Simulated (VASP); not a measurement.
Wanted: the native input for a VASP 6.6.1 run.

```yaml
Task: single point
Functional: PBE
Potentials_or_basis: VASP PAW PBE potentials, release 64 (K_sv, S)
Cutoff: 520 eV
k_mesh: 18 × 18 × 1
Occupations: gaussian, width 0.1 eV
Spin: no spin polarisation
Dipole_correction: yes
Further_INCAR_settings: ALGO = Fast; EDIFF = 1e-07; NBANDS = 14
```

The structure of KS lies in POSCAR:

```
KS
1.0
    3.4298204046      0.0000000000      0.0000000000
   -1.7149102023      2.9703116008      0.0000000000
    0.0000000000      0.0000000000     29.4036341257
K S
1 1
Direct
    0.0000000000      0.0000000000      0.3370130385
    0.0000000000      0.0000000000      0.2411467879
```

The cell was built by a generator and needn't be a form met in nature.

The input as run:

INCAR

```
SYSTEM = KS
  PREC = Accurate
  ENCUT = 520
  EDIFF = 1E-7
  ISMEAR = 0
  SIGMA = 0.1
  LREAL = .FALSE.
  LASPH = .TRUE.
  NELM = 100
  ALGO = Fast
  ISIF = 2
  LWAVE = .FALSE.
  LCHARG = .FALSE.
  LDIPOL = .TRUE.
  IDIPOL = 3
  DIPOL = 0.5 0.5 0.289
  GGA = PE
  NBANDS = 14
```

KPOINTS

```
Automatic mesh
0
G
  18 18 1
  0 0 0
```

Potentials or basis: VASP PAW PBE potentials, release 64 (K_sv, S).

Run with:

```bash
$ cat potpaw_PBE.64/K_sv/POTCAR potpaw_PBE.64/S/POTCAR > POTCAR
$ mpirun -np 1 vasp_std > vasp.out
```

It gave:

| Property | Result |
| --- | --- |
| Largest force | 0.013 eV/Å |
| Band gap on the k mesh | none (metal or under the smearing width) |

Wall time 6.7 min on 1 thread of Intel(R) Xeon(R) 6975P-C (Granite Rapids) (shared host), peak memory 0.51 GiB.
